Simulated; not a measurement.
# SiRh: a short molecular-dynamics run

What does SiRh do over 30 steps of 1 fs under a Nosé-Hoover thermostat at 1200 K? The cell is a slab of 8 atoms, taken as it stands, without a relaxation.

All numbers below are computed with an electronic-structure code (DFT PBE, plane waves, PAW, scalar-relativistic, no spin polarisation).

## 1. The starting structure

The cell holds 8 atoms (Rh4Si4): a = 4.573 Å, b = 5.369 Å, c = 14.574 Å, α = 90.00°, β = 90.00°, γ = 90.56°.

As a file:

```
Rh Si
1.0
     4.57305    0.00000    0.00000
    -0.05247    5.36834    0.00000
     0.00000    0.00000   14.57421
Rh Si
4 4
Cartesian
  3.7910 1.8966 2.6836
  1.4869 3.8035 3.1221
  0.6433 0.0322 1.1528
  2.9157 3.5619 0.8359
  3.7423 4.5805 2.7705
  1.6313 0.9670 3.0383
  0.5108 2.7165 1.1559
  2.9116 0.9738 0.6762
```

## 2. Molecular dynamics

The input, input.yaml:

```yaml
crystal:
  lattice:
    - [4.573048, 0.0, 0.0]
    - [-0.052472, 5.368343, 0.0]
    - [0.0, 0.0, 14.574211]
  atoms:
    - { symbol: Rh, position: [0.833033, 0.353287, 0.184132] }
    - { symbol: Rh, position: [0.333266, 0.708499, 0.214222] }
    - { symbol: Rh, position: [0.140733, 0.006004, 0.079098] }
    - { symbol: Rh, position: [0.645191, 0.663496, 0.057354] }
    - { symbol: Si, position: [0.828127, 0.85324, 0.190099] }
    - { symbol: Si, position: [0.358793, 0.180134, 0.20847] }
    - { symbol: Si, position: [0.117505, 0.506021, 0.079313] }
    - { symbol: Si, position: [0.638772, 0.181391, 0.046397] }
kpoints:
  mp_grid: { grid: [3, 3, 1], shift: [0.5, 0.5, 0.0] }
magnetization:
  spin_polarized: false
scf:
  occupations: { method: fermi_dirac, width: 0.1 }
hamiltonian:
  pseudopotentials: { kind: paw }
  xc: pbe
basis:
  ecutwfc: 420
md:
  timestep: 1.0
  n_steps: 30
  ensemble: nvt_nose_hoover
  temperature: 1200.0
  initial_velocities: maxwell_boltzmann
  seed: 239041
```

Command:

```sh
$ dft run input.yaml --threads 2 --pin off --max-ram 2560MiB --backend cpu --events-out ev --progress --plain --runs-dir out
```

The program printed:

```text
Warning: md: disabling space-group detection — thermal motion breaks the input geometry's symmetry, so no spatial operation reduces the k-mesh or symmetrises the density; time reversal is kept, so that k and −k are solved as one point where they differ and the mesh holds both, and exact exchange and, on two spinor components, a DFT+U term hold to it where the run has them: on two components no moment then forms, and a state that bears one, which a typed moment (crystal.atoms[].spin; refused beside efield: under a hybrid functional) reaches, can lie lower, under hf by electronvolts; crystal.symmetry.detect: false (a key that needs symmetry detection or time reversal refuses this as the deck is read) with time_reversal: false beside it drops time reversal too
Warning: RAYON_NUM_THREADS=2 ignored (pool sized by the plan → 2); use --threads N
Engine: dft, x86_64-unknown-linux-gnu
Pseudopotentials: kind: paw
Pseudopotential: Rh, paw, valence charge 17, recommended cutoff 420 eV (normal), Rh.paw
Pseudopotential: Si, paw, valence charge 4, recommended cutoff 420 eV (normal), Si.paw
Functional definition: PBE
  parameter kappa = 0.804
  parameter beta = 0.06672455060314922
  exchange = pbe_x(kappa = kappa, mu = beta*pi^2/3)
  correlation = pbe_c(beta = beta)
Crystal: 8 atoms, lattice volume = 357.792 Å³
Basis set: ecut = 420 eV, 6971 PW (Γ), exchange–correlation on 64×72×200 points (8 copies of the dense FFT grid, shifted against one another)
Bands: 51, of which v1, the nominal top of the filled ones, is band 42 counted from 1 (41 counted from 0)
Symmetry: 1 space group operations
k-points: 5 of 9 (time reversal used)
Non-local potential: Rh, projectors of the file, l = 0: 3, l = 1: 2, l = 2: 2, l = 3: 1
Non-local potential: Si, projectors of the file, l = 0: 2, l = 1: 2, l = 2: 2
PAW form: soft (Blöchl's): semilocal exchange-correlation on the pseudo side does not see the compensation charge
PAW one-centre angular grid: Rh, 590 points (default); XC on 64 Gauss nodes
PAW one-centre angular grid: Si, 110 points (default); XC on 64 Gauss nodes
Initial density: superposition of atomic densities (neutral atoms: chi_scale 0, normalization atom), corrected by the library's trained network
Initial wavefunctions: pseudopotential atomic-orbital guess
Functional: x = pbe(κ = 0.804, μ = 0.2195149727645171), c = pbe(β = 0.06672455060314922)
SCF iter   1: F=—  HF=-28155.355963 eV  |F-HF|=—  |Δ(HF+E_count)|=         —  Δρ=5.55e-3  dr2=6.03e-2  ethr=1.77e-3  ⟨swp⟩=9.6  Hψ=1347  notcnv=0  defer=1
preconditioner: auto → LDOS  [metal: Δε(μ)=0.013 eV  Ē_g=6.162 eV  σ=0.100 eV  W_gap=0.03  n_scr=60 (ndim 8)  ℏωp=14.2 eV  f_vac=0.588  D(μ)=6.61/eV (n_scr^D=36)  β→1.0]
SCF iter   2: F=—  HF=-28155.355492 eV  |F-HF|=—  |Δ(HF+E_count)|=   4.71e-4  Δρ=2.26e-3  dr2=1.54e-2  ethr=7.18e-5  ⟨swp⟩=2.6  Hψ=582  notcnv=0  defer=1
SCF iter   3: F=—  HF=-28155.353890 eV  |F-HF|=—  |Δ(HF+E_count)|=   1.60e-3  Δρ=7.02e-4  dr2=2.76e-3  ethr=1.84e-5  ⟨swp⟩=2.6  Hψ=527  notcnv=0  defer=1
SCF iter   4: F=—  HF=-28155.353465 eV  |F-HF|=—  |Δ(HF+E_count)|=   4.25e-4  Δρ=2.42e-4  dr2=1.95e-4  ethr=3.28e-6  ⟨swp⟩=2.0  Hψ=377  notcnv=0  defer=1
SCF iter   5: F=—  HF=-28155.353459 eV  |F-HF|=—  |Δ(HF+E_count)|=   6.31e-6  Δρ=6.20e-5  dr2=2.62e-5  ethr=2.32e-7  ⟨swp⟩=2.8  Hψ=541  notcnv=0  defer=1
SCF iter   6: F=—  HF=-28155.353488 eV  |F-HF|=—  |Δ(HF+E_count)|=   2.92e-5  Δρ=2.94e-5  dr2=3.95e-6  ethr=3.12e-8  ⟨swp⟩=2.0  Hψ=384  notcnv=0  defer=1
SCF iter   7: F=—  HF=-28155.353463 eV  |F-HF|=—  |Δ(HF+E_count)|=   2.47e-5  Δρ=7.71e-6  dr2=2.36e-7  ethr=4.70e-9  ⟨swp⟩=3.2  Hψ=582  notcnv=0  defer=1
SCF iter   8: F=—  HF=-28155.353464 eV  |F-HF|=—  |Δ(HF+E_count)|=   3.23e-7  Δρ=3.00e-6  dr2=4.63e-8  ethr=2.81e-10  ⟨swp⟩=2.0  Hψ=376  notcnv=0  defer=1
SCF iter   9: F=-28155.353464 eV  HF=-28155.353464 eV  |F-HF|=4.87e-9  |Δ(HF+E_count)|=   2.99e-8  Δρ=1.09e-6  dr2=7.68e-9  ethr=9.52e-12  ⟨swp⟩=4.2  Hψ=1194  notcnv=0
SCF 1 converged in 9 iterations: F = -28155.353464 eV  dr2 = 7.68e-9
md step     0: t =     0.00 fs  T =  1200.0 K  F+E_penalty+E_count = -28155.35346368 eV  E_kin = 1.085784 eV  conserved = -28154.26767969 eV  (9 SCF iters)
[... 13 lines left out ...]
md step     1: t =     1.00 fs  T =  1247.7 K  F+E_penalty+E_count = -28155.39668981 eV  E_kin = 1.128933 eV  conserved = -28154.26775589 eV  (8 SCF iters)
[... 10 lines left out ...]
md step     2: t =     2.00 fs  T =  1296.4 K  F+E_penalty+E_count = -28155.44086703 eV  E_kin = 1.173028 eV  conserved = -28154.26782709 eV  (7 SCF iters)
[... 1 line left out ...]
md step     3: t =     3.00 fs  T =  1344.9 K  F+E_penalty+E_count = -28155.48484411 eV  E_kin = 1.216912 eV  conserved = -28154.26789056 eV  (7 SCF iters)
md step     4: t =     4.00 fs  T =  1392.0 K  F+E_penalty+E_count = -28155.52757424 eV  E_kin = 1.259527 eV  conserved = -28154.26794439 eV  (7 SCF iters)
md step     5: t =     5.00 fs  T =  1436.7 K  F+E_penalty+E_count = -28155.56814773 eV  E_kin = 1.299954 eV  conserved = -28154.26798735 eV  (3 SCF iters)
md step     6: t =     6.00 fs  T =  1478.1 K  F+E_penalty+E_count = -28155.60581268 eV  E_kin = 1.337428 eV  conserved = -28154.26801905 eV  (3 SCF iters)
md step     7: t =     7.00 fs  T =  1515.6 K  F+E_penalty+E_count = -28155.63998441 eV  E_kin = 1.371353 eV  conserved = -28154.26803961 eV  (3 SCF iters)
md step     8: t =     8.00 fs  T =  1548.7 K  F+E_penalty+E_count = -28155.67024515 eV  E_kin = 1.401299 eV  conserved = -28154.26804969 eV  (3 SCF iters)
md step     9: t =     9.00 fs  T =  1577.1 K  F+E_penalty+E_count = -28155.69633591 eV  E_kin = 1.426996 eV  conserved = -28154.26805039 eV  (3 SCF iters)
md step    10: t =    10.00 fs  T =  1600.7 K  F+E_penalty+E_count = -28155.71814242 eV  E_kin = 1.448320 eV  conserved = -28154.26804277 eV  (7 SCF iters)
md step    11: t =    11.00 fs  T =  1619.4 K  F+E_penalty+E_count = -28155.73567715 eV  E_kin = 1.465274 eV  conserved = -28154.26802848 eV  (3 SCF iters)
md step    12: t =    12.00 fs  T =  1633.4 K  F+E_penalty+E_count = -28155.74905894 eV  E_kin = 1.477972 eV  conserved = -28154.26800915 eV  (3 SCF iters)
md step    13: t =    13.00 fs  T =  1643.0 K  F+E_penalty+E_count = -28155.75849199 eV  E_kin = 1.486611 eV  conserved = -28154.26798598 eV  (3 SCF iters)
md step    14: t =    14.00 fs  T =  1648.3 K  F+E_penalty+E_count = -28155.76424499 eV  E_kin = 1.491458 eV  conserved = -28154.26796044 eV  (3 SCF iters)
md step    15: t =    15.00 fs  T =  1649.9 K  F+E_penalty+E_count = -28155.76663174 eV  E_kin = 1.492826 eV  conserved = -28154.26793359 eV  (3 SCF iters)
md step    16: t =    16.00 fs  T =  1647.9 K  F+E_penalty+E_count = -28155.76599372 eV  E_kin = 1.491055 eV  conserved = -28154.26790663 eV  (2 SCF iters)
md step    17: t =    17.00 fs  T =  1642.9 K  F+E_penalty+E_count = -28155.76268521 eV  E_kin = 1.486504 eV  conserved = -28154.26787996 eV  (3 SCF iters)
md step    18: t =    18.00 fs  T =  1635.2 K  F+E_penalty+E_count = -28155.75706126 eV  E_kin = 1.479529 eV  conserved = -28154.26785396 eV  (3 SCF iters)
md step    19: t =    19.00 fs  T =  1625.2 K  F+E_penalty+E_count = -28155.74946861 eV  E_kin = 1.470483 eV  conserved = -28154.26782925 eV  (2 SCF iters)
md step    20: t =    20.00 fs  T =  1613.3 K  F+E_penalty+E_count = -28155.74023949 eV  E_kin = 1.459702 eV  conserved = -28154.26780563 eV  (7 SCF iters)
md step    21: t =    21.00 fs  T =  1599.8 K  F+E_penalty+E_count = -28155.72968822 eV  E_kin = 1.447507 eV  conserved = -28154.26778360 eV  (3 SCF iters)
md step    22: t =    22.00 fs  T =  1585.1 K  F+E_penalty+E_count = -28155.71810984 eV  E_kin = 1.434198 eV  conserved = -28154.26776318 eV  (3 SCF iters)
md step    23: t =    23.00 fs  T =  1569.4 K  F+E_penalty+E_count = -28155.70578050 eV  E_kin = 1.420058 eV  conserved = -28154.26774403 eV  (3 SCF iters)
md step    24: t =    24.00 fs  T =  1553.2 K  F+E_penalty+E_count = -28155.69295871 eV  E_kin = 1.405351 eV  conserved = -28154.26772610 eV  (3 SCF iters)
md step    25: t =    25.00 fs  T =  1536.6 K  F+E_penalty+E_count = -28155.67988702 eV  E_kin = 1.390327 eV  conserved = -28154.26770907 eV  (2 SCF iters)
md step    26: t =    26.00 fs  T =  1519.9 K  F+E_penalty+E_count = -28155.66679328 eV  E_kin = 1.375219 eV  conserved = -28154.26769289 eV  (3 SCF iters)
md step    27: t =    27.00 fs  T =  1503.3 K  F+E_penalty+E_count = -28155.65389096 eV  E_kin = 1.360245 eV  conserved = -28154.26767773 eV  (3 SCF iters)
md step    28: t =    28.00 fs  T =  1487.2 K  F+E_penalty+E_count = -28155.64137828 eV  E_kin = 1.345608 eV  conserved = -28154.26766356 eV  (2 SCF iters)
md step    29: t =    29.00 fs  T =  1471.6 K  F+E_penalty+E_count = -28155.62943581 eV  E_kin = 1.331493 eV  conserved = -28154.26765062 eV  (3 SCF iters)
[... 10 lines left out ...]
md step    30: t =    30.00 fs  T =  1456.7 K  F+E_penalty+E_count = -28155.61822288 eV  E_kin = 1.318062 eV  conserved = -28154.26763922 eV  (7 SCF iters)
SCF converged after 7 iterations
Free energy (F): -28155.618223 eV
Harris-Foulkes:  -28155.618223 eV  (|F-HF|=2.16e-9)
Internal energy: -28155.452094 eV  (E = F + TS)
E sigma→0 (E₀):  -28155.535158 eV
Entropy (-TS):   -0.166129 eV (-20.766 meV/atom)
Fermi energy:    1.850437 eV
--- Per-component energies (eV) ---
  E_band       = -1774.386748
  E_kinetic    = 2466.904275
  E_local      = -43004.182081  (includes V_loc(G=0)·N_el)
  E_nonlocal   = 1524.964336
  E_hartree    = 19820.353247
  E_xc         = -1109.071711
  E_vxc        = -1301.885609  (∫ρ·V_xc dr)
  E_paw        = -16402.102760  (= ΣΔE_a)
  E_vpaw       = -1100.901682  (= ΣTr[D̂ρ^β])
  E_aug_tail   = 0.003567  (compensation charges beyond the density's cutoff)
  E_ewald      = 8547.679035
  E_smearing   = -0.166129  (= −TS)
  E_closure    = 0.000000  (closes the sum)
  Σ components = -28155.618223   (vs F -28155.618223, Δ=0.00e0)
--- Forces (eV/Å), atoms counted from 1 ---
  atom   1  Rh     0.55028758     0.09018509     0.68689018
  atom   2  Rh    -0.04801738    -0.34408014     0.60910665
  atom   3  Rh    -1.78964920    -0.41129898    -1.24852089
  atom   4  Rh     2.21952379     1.17273318    -0.93499746
  atom   5  Si    -0.03299874     0.17837155    -0.17574115
  atom   6  Si     0.10277351     0.45076606     1.13174361
  atom   7  Si    -1.93470713    -1.24950607     0.67120184
  atom   8  Si     0.93279241     0.11283496    -0.73966417
  max |Σ_I F_I| component: 1.86e-5 eV/Å
--- MD trajectory: 30 steps, t = 0.0 → 30.0 fs ---
  final state: T = 1456.7 K   F+E_penalty+E_count = -28155.61822288 eV   E_kin = 1.318062 eV
  conserved energy: peak-to-peak 4.112e-4 eV (5.140e-5 eV/atom) over 30.0 fs
```

It took 2.2 min on 2 threads of Intel Xeon Platinum 8259CL at 2.50GHz (Skylake/Cascade Lake), shared host; peak memory 0.69 GiB.

## 3. Frames and traces

One step in 2; energies are changes from step 0; msd is the mean square displacement from the start, the centre of mass held:

```tsv
time (fs)	T (K)	potential energy change (meV/atom)	conserved energy change (meV/atom)	msd Si (Å²)	msd Rh (Å²)
0.0	1200	0.0	0.00	0.000	0.000
2.0	1296	-10.9	-0.02	0.001	0.000
4.0	1392	-21.8	-0.03	0.002	0.000
6.0	1478	-31.5	-0.04	0.005	0.001
8.0	1549	-39.6	-0.05	0.009	0.001
10.0	1601	-45.6	-0.05	0.015	0.002
12.0	1633	-49.4	-0.04	0.022	0.003
14.0	1648	-51.3	-0.04	0.030	0.004
16.0	1648	-51.6	-0.03	0.040	0.005
18.0	1635	-50.4	-0.02	0.051	0.006
20.0	1613	-48.3	-0.02	0.063	0.008
22.0	1585	-45.6	-0.01	0.076	0.009
24.0	1553	-42.4	-0.01	0.089	0.011
26.0	1520	-39.2	0.00	0.103	0.013
28.0	1487	-36.0	0.00	0.117	0.015
30.0	1457	-33.1	0.01	0.131	0.017
```

time (fs), T (K) and a bar:
```
      0.0       1200 
      1.0       1248 ###
      3.0       1345 ##########
      4.0       1392 #############
      5.0       1437 ################
      7.0       1516 #####################
      8.0       1549 #######################
      9.0       1577 #########################
     10.0       1601 ###########################
     12.0       1633 #############################
     13.0       1643 ##############################
     14.0       1648 ##############################
     16.0       1648 ##############################
     17.0       1643 ##############################
     18.0       1635 #############################
     20.0       1613 ############################
     21.0       1600 ###########################
     22.0       1585 ##########################
     23.0       1569 #########################
     25.0       1537 #######################
     26.0       1520 #####################
     27.0       1503 ####################
     29.0       1472 ##################
     30.0       1457 #################
```

## 4. Snapshots as a file

Extended XYZ, with forces in eV/Å:

```xyz
8
Lattice="4.573 0.000 0.000 -0.052 5.368 0.000 0.000 0.000 14.574" Properties=species:S:1:pos:R:3:forces:R:3 pbc="T T T" time_fs=4.0 T=1392 dE=-0.1741
Rh    3.791    1.887    2.686    0.242   -1.036    2.864
Rh    1.478    3.796    3.115    0.017   -0.573    1.220
Rh    0.660    0.052    1.158   -0.441    0.468   -2.160
Rh    2.911    3.548    0.838   -1.120    0.664   -2.132
Si    3.741    4.557    2.779   -0.309   -0.435    1.256
Si    1.623    0.960    3.015   -0.184    0.479    0.926
Si    0.523    2.780    1.119    1.970    0.952   -1.561
Si    2.900    0.979    0.715   -0.176   -0.519   -0.413
8
Lattice="4.573 0.000 0.000 -0.052 5.368 0.000 0.000 0.000 14.574" Properties=species:S:1:pos:R:3:forces:R:3 pbc="T T T" time_fs=8.0 T=1549 dE=-0.3168
Rh    3.791    1.876    2.694    0.634   -0.712    2.302
Rh    1.469    3.788    3.110    0.029   -0.565    1.274
Rh    0.677    0.072    1.159   -0.860    0.158   -2.326
Rh    2.904    3.536    0.837   -0.892    0.834   -2.117
Si    3.738    4.531    2.795   -0.217   -0.313    1.063
Si    1.613    0.956    2.997   -0.026    0.670    1.326
Si    0.545    2.849    1.074    1.353    0.412   -0.878
Si    2.888    0.982    0.752   -0.021   -0.485   -0.645
8
Lattice="4.573 0.000 0.000 -0.052 5.368 0.000 0.000 0.000 14.574" Properties=species:S:1:pos:R:3:forces:R:3 pbc="T T T" time_fs=11.0 T=1619 dE=-0.3822
Rh    3.792    1.867    2.701    0.828   -0.494    1.926
Rh    1.462    3.782    3.108    0.022   -0.551    1.274
Rh    0.688    0.087    1.158   -1.155   -0.064   -2.408
Rh    2.898    3.527    0.834   -0.601    0.944   -2.050
Si    3.734    4.510    2.811   -0.154   -0.226    0.891
Si    1.606    0.955    2.988    0.074    0.786    1.602
Si    0.567    2.902    1.037    0.865    0.038   -0.441
Si    2.878    0.982    0.778    0.119   -0.433   -0.794
8
Lattice="4.573 0.000 0.000 -0.052 5.368 0.000 0.000 0.000 14.574" Properties=species:S:1:pos:R:3:forces:R:3 pbc="T T T" time_fs=15.0 T=1650 dE=-0.4132
Rh    3.794    1.855    2.714    0.949   -0.265    1.520
Rh    1.453    3.772    3.106   -0.002   -0.525    1.220
Rh    0.702    0.108    1.154   -1.487   -0.309   -2.422
Rh    2.889    3.517    0.828   -0.066    1.069   -1.898
Si    3.729    4.482    2.836   -0.086   -0.121    0.643
Si    1.597    0.958    2.984    0.166    0.875    1.866
Si    0.600    2.973    0.986    0.199   -0.391    0.011
Si    2.867    0.980    0.808    0.327   -0.333   -0.940
8
Lattice="4.573 0.000 0.000 -0.052 5.368 0.000 0.000 0.000 14.574" Properties=species:S:1:pos:R:3:forces:R:3 pbc="T T T" time_fs=19.0 T=1625 dE=-0.3960
Rh    3.798    1.842    2.729    0.939   -0.106    1.213
Rh    1.444    3.762    3.106   -0.032   -0.490    1.108
Rh    0.713    0.128    1.146   -1.719   -0.463   -2.289
Rh    2.880    3.508    0.819    0.586    1.160   -1.689
Si    3.724    4.453    2.864   -0.044   -0.028    0.396
Si    1.588    0.965    2.990    0.200    0.870    1.942
Si    0.634    3.042    0.935   -0.469   -0.732    0.322
Si    2.857    0.977    0.832    0.539   -0.211   -1.004
8
Lattice="4.573 0.000 0.000 -0.052 5.368 0.000 0.000 0.000 14.574" Properties=species:S:1:pos:R:3:forces:R:3 pbc="T T T" time_fs=22.0 T=1585 dE=-0.3646
Rh    3.801    1.832    2.742    0.870   -0.025    1.032
Rh    1.437    3.754    3.107   -0.050   -0.457    0.994
Rh    0.720    0.142    1.137   -1.818   -0.511   -2.085
Rh    2.874    3.503    0.810    1.103    1.201   -1.503
Si    3.720    4.431    2.887   -0.027    0.035    0.221
Si    1.583    0.974    3.002    0.190    0.803    1.853
Si    0.658    3.091    0.897   -0.953   -0.932    0.478
Si    2.851    0.973    0.847    0.685   -0.114   -0.991
8
Lattice="4.573 0.000 0.000 -0.052 5.368 0.000 0.000 0.000 14.574" Properties=species:S:1:pos:R:3:forces:R:3 pbc="T T T" time_fs=26.0 T=1520 dE=-0.3133
Rh    3.807    1.819    2.759    0.727    0.047    0.840
Rh    1.428    3.743    3.110   -0.060   -0.404    0.813
Rh    0.727    0.160    1.124   -1.854   -0.494   -1.701
Rh    2.868    3.497    0.797    1.743    1.212   -1.228
Si    3.714    4.402    2.918   -0.023    0.112    0.008
Si    1.576    0.989    3.026    0.149    0.648    1.560
Si    0.686    3.152    0.850   -1.524   -1.129    0.607
Si    2.847    0.968    0.863    0.842    0.009   -0.897
8
Lattice="4.573 0.000 0.000 -0.052 5.368 0.000 0.000 0.000 14.574" Properties=species:S:1:pos:R:3:forces:R:3 pbc="T T T" time_fs=30.0 T=1457 dE=-0.2648
Rh    3.814    1.806    2.779    0.550    0.090    0.687
Rh    1.419    3.731    3.114   -0.048   -0.344    0.609
Rh    0.731    0.178    1.107   -1.790   -0.411   -1.249
Rh    2.864    3.493    0.782    2.220    1.173   -0.935
Si    3.708    4.374    2.950   -0.033    0.178   -0.176
Si    1.570    1.008    3.059    0.103    0.451    1.132
Si    0.704    3.206    0.806   -1.935   -1.250    0.671
Si    2.847    0.963    0.873    0.933    0.113   -0.740
```

## 5. Outcome

```
                              quantity                             value
                                length                  30 steps of 1 fs
      temperature, first and last step                   1200 and 1457 K
              temperature, second half  mean 1569 K, from 1457 to 1650 K
         potential energy, second half       -44 meV/atom from the start
largest change of the conserved energy                     0.05 meV/atom
 mean square displacement, second half             Si 0.080, Rh 0.010 Å²
```

What this shows: Against a set 1200 K the second half averages 1569 K, going from 1650 to 1457 K over that half; the potential energy of that half lies 44 meV/atom under the start, so the atoms have moved to lower-lying arrangements, and the energy set free heats the cell. The conserved energy strays from its start by at most 0.05 meV/atom, under 0.1 % of the mean kinetic energy, so a step of 1 fs is short enough over this time. The farthest move is 0.63 Å, against a mean nearest distance of 2.3 Å at the start: no atom has changed site so far. Settings off the usual here: kpoints.mp_grid.shift. Averages from a run of 30 fs with 8 atoms are rough.
